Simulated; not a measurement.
The elements of this relaxed trial crystal are hidden behind letters.

```
lattice vectors (Å)
   3.9800    0.0000    0.0000
  -1.9900    3.4468    0.0000
   0.0000    0.0000   19.6089
fractional positions
X 0.3333 0.6667 0.9970
X 0.3333 0.6667 0.3400
X 0.3333 0.6667 0.6685
X 0.6667 0.3333 0.1685
X 0.6667 0.3333 0.4970
X 0.6667 0.3333 0.8400
Z 0.3333 0.6667 0.1240
Z 0.3333 0.6667 0.7950
Z 0.6667 0.3333 0.2950
Z 0.6667 0.3333 0.6240
Q 0.3333 0.6667 0.4604
Q 0.6667 0.3333 0.9604
```

These are results of DFT PBE, scalar-relativistic, plane waves, PAW, not measurements. Plane waves to 420 eV, a 12×12×2 mesh through Γ for the 12-atom cell and 0.02 eV Gaussian smearing; no spin polarisation.

```
Space group                                 : P6_3mc (No. 186)
Conventional cell                           : a = 3.980 Å, c = 19.609 Å
Volume per atom                             : 22.42 Å³
Density                                     : 4.77 g/cm³
Formation energy                            : −0.735 eV/atom
Gap on the 12×12×2 mesh of the 12-atom cell : 1.30 eV
```

Energies are uncorrected and count from the elements' standard states at the same level.

Q: X is a d-block element of period 4, Z is a p-block element of period 4 and Q is a p-block element of period 3. Which elements are they?

A: X = Zn, Z = Se, Q = S, so the formula is Zn3Se2S. Density times volume gives a mean mass of 4.77 × 22.42/1.6605 = 64.4 u per atom, and this set has 64.4 u. Zn on its first site is surrounded by 3 S at 2.41 Å and 1 Se at 2.49 Å; around Se on its first site lie 4 Zn at 2.46–2.49 Å; around S lie 4 Zn at 2.36–2.41 Å; 3 more sites not described. Other sets within the hints have nearly the same mass, so mass alone doesn't settle it; this one was computed.

Kohn–Sham gaps at this level usually fall short of measured ones. Symmetry constrained the relaxation, so the result can be a saddle point.

Wall times with 12 atoms in the input, where recorded: PBE single point, 13 s; PBE cell relaxation (2 runs), 1.7 to 6 min each. They ran on one thread of AMD EPYC 7R43 (Zen 3). Launch command: `dft run input.yaml --threads 1 --pin off --max-ram 2560MiB --backend cpu --events-out ev --progress --plain --runs-dir out`. The times give a sense of scale, and aren't a controlled comparison. The hosts were shared with other jobs. The program was a development build.
